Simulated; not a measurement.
Notes on RbTiGe

```
Ti Ge Rb
1.0
     4.43006   -0.00860    0.00308
    -0.00860    4.38855    0.00039
     0.00585    0.00074    8.37932
Ti Ge Rb
2 2 2
Direct
  0.74124 0.23003 0.03089
  0.23336 0.73265 0.00167
  0.26530 0.24410 0.22388
  0.73669 0.75026 0.74911
  0.25970 0.24173 0.64709
  0.79171 0.73682 0.33847
```

Level: PBE, spin-orbit coupling; 420 eV; 4×4×2 (shifted by 0.5, 0.5, 0 steps) mesh; gaussian occupations (width 0.0329 eV); the program, fixed geometry.

Magnetic state (reached from a saved solution, and it need not be the lowest): Ti1 along (0.02, -0.49, 0.87), Ti2 along (0.02, -0.49, 0.87).

- Forces: The largest is on Ge4: 3.24 eV/Å, components (0.28, -0.09, 3.22). It makes 41° with the line to a nearest neighbour, Ti2 at 3.06 Å, pointing towards it.
- Stress: The pressure is 0.5 GPa (compression positive), so with the atoms held at these fractions the cell is close to zero pressure; the forces are large, so a full relaxation may end otherwise. The principal stresses -2.2, 1.5, 2.1 GPa differ, so its shape would change too.
- At the Fermi level: It is a metal, with about 6 states/eV a cell as the mean within 0.25 eV of the Fermi level, mostly Ti d (55 %) and Ge p (36 %).
- Formation energy: 0.29 eV an atom against the elements' usual phases (free molecules for gases, crystals otherwise, with no correction for O₂ or N₂), so at this geometry it isn't bound against them. Relaxing would lower it.

Origin: a cell with some sites substituted, so it need not be a known compound. Caveats: the k mesh is coarse if the cell is a metal; atoms or cell far from equilibrium; the SCF threshold is loose for a stress.

Timing: the run behind this (6 atoms in its input) took 4.1 min (wall time) on 2 threads (processor not recorded). The program was a development build.
